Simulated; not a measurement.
Start of a relaxation of MgS:

Space group P1 (No. 1). a = 4.118 Å, b = 4.118 Å, c = 4.277 Å, α = 96.34°, β = 96.34°, γ = 100.96°
| atom | site | symmetry | x | y | z |
| --- | --- | --- | --- | --- | --- |
| Mg | 1a | 1 | 0.9605 | 0.0395 | 0.5000 |
| Mg | 1a | 1 | 0.3648 | 0.5366 | 0.0843 |
| S | 1a | 1 | 0.0395 | 0.9605 | 0.0000 |
| S | 1a | 1 | 0.5366 | 0.3648 | 0.5843 |

Theory: DFT PBE, scalar-relativistic, plane waves, PAW. Cutoff 420 eV, Gaussian smearing, Γ-centred meshes. Cell and atoms relax first on a coarse mesh and then on a converged one. In between, the cell is made exact in the group found at 0.06 Å. The steps can't lower the symmetry of their start. No spin polarisation.

A guess keeps its type if space group and coordination stay and the shape of the cell changes little (axis ratios within about 15 %, angles within 6°); the volume may change.

Task: Does this structure survive the relaxation?

Result: It doesn't keep its type. The symmetry goes from P1 (No. 1) to Fm-3m (No. 225), and the primitive cell from 4 to 2 atoms. The end has the rock salt type. The volume per atom grows by 2.0 %, from 17.5 to 17.9 Å³. The shortest distance goes from 2.20 Å (Mg–S) to 2.62 Å (Mg–S). Counting neighbours within 15 % of an atom's shortest distance, the start has Mg 4, S 4 and the end Mg 6, S 6. In detail, at the end Mg is surrounded by 6 S at 2.62 Å; S is surrounded by 6 Mg at 2.62 Å.

```yaml
crystal:
  lattice:
    - [0.00000, 2.61501, 2.61501]
    - [2.61501, 0.00000, 2.61501]
    - [2.61501, 2.61501, 0.00000]
  atoms:
    - { symbol: Mg, position: [0.00000, 0.00000, 0.00000] }
    - { symbol: S, position: [0.50000, 0.50000, 0.50000] }
```

Formation energies are uncorrected and refer to the elements' standard structures at the same level.

Task: At what energy does it end?

Result: −1.444 eV/atom. A negative formation energy is needed for stability but isn't enough: competing phases decide.

The last run used an 8×8×8 mesh for its 2-atom cell and Gaussian smearing of 0.02 eV. The reference form of S is held partly by dispersion forces, which this level lacks. A later test with randomly moved atoms came back to the same energy, though modes that don't fit the test's cell weren't probed.

Wall time of the runs, where recorded: PBE cell relaxation (3 runs, 2 to 4 atoms), 1.6 to 51 s each; PBE single point (4 atoms), 3.6 s. They ran on one thread of Arm Neoverse V2. Launch command: `dft run input.yaml --threads 1 --pin off --max-ram 2560MiB --backend cpu --events-out ev --progress --plain --runs-dir out`. The times give a sense of scale, and aren't a controlled comparison. The hosts were shared, and the program was a development build.
